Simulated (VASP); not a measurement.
Crystal: C3N4.

```
C N
1.0
     3.48101    0.00000    0.00000
     0.00000    3.48101    0.00000
     0.00000    0.00000    3.48101
C N
3 4
Direct
  0.50000 0.50000 0.00000
  0.00000 0.50000 0.50000
  0.50000 0.00000 0.50000
  0.50000 0.50000 0.50000
  0.50000 0.00000 0.00000
  0.00000 0.50000 0.00000
  0.00000 0.00000 0.50000
```

The cell was built by a generator and needn't be a form met in nature.

The cell isn't the ideal one: species swapped into the W3N4 type (Pm-3m, No. 221).

```yaml
Program: VASP 6.6.1
Task: relaxation of cell and atoms
Functional: PBE
Potentials_or_basis: VASP PAW PBE potentials, release 64 (C, N)
Cutoff: 600 eV
k_mesh: 6 × 6 × 6
Occupations: gaussian, width 0.1 eV
Spin: no spin polarisation
```

At the start: pressure -7.1 GPa; volume 6.03 Å³/atom.

Task: How do energy, volume and symmetry change on relaxing?

Result: Over 3 steps the energy falls by 3.8 meV/atom and the volume is 5.86 Å³/atom (-2.7 %); space group Pm-3m (No. 221, to 0.05 Å).

Step by step:
```csv
step,energy change (eV),largest force (eV/Å),pressure (GPa),volume (Å³)
1,0.0000,0.0000,-7.14,42.18
2,-0.0219,0.0000,3.20,40.56
3,-0.0264,0.0000,-0.02,41.03
```

Final structure:
```cif
data_structure
_symmetry_space_group_name_H-M 'P 1'
_symmetry_Int_Tables_number 1
_cell_length_a 3.4489
_cell_length_b 3.4489
_cell_length_c 3.4489
_cell_angle_alpha 90.000
_cell_angle_beta 90.000
_cell_angle_gamma 90.000
_cell_volume 41.03
loop_
_atom_site_label
_atom_site_type_symbol
_atom_site_fract_x
_atom_site_fract_y
_atom_site_fract_z
_atom_site_occupancy
C1 C 0.50000 0.50000 0.00000 1
C2 C 0.00000 0.50000 0.50000 1
C3 C 0.50000 0.00000 0.50000 1
N1 N 0.50000 0.50000 0.50000 1
N2 N 0.50000 0.00000 0.00000 1
N3 N 0.00000 0.50000 0.00000 1
N4 N 0.00000 0.00000 0.50000 1
```

The PBE cell relaxation behind this (7 atoms in its input) took 26 s of wall time on one MPI rank of Intel Xeon Platinum 8488C (Sapphire Rapids). Launch command: `mpirun -np 1 vasp_std > vasp.out`. The host was shared with other jobs.
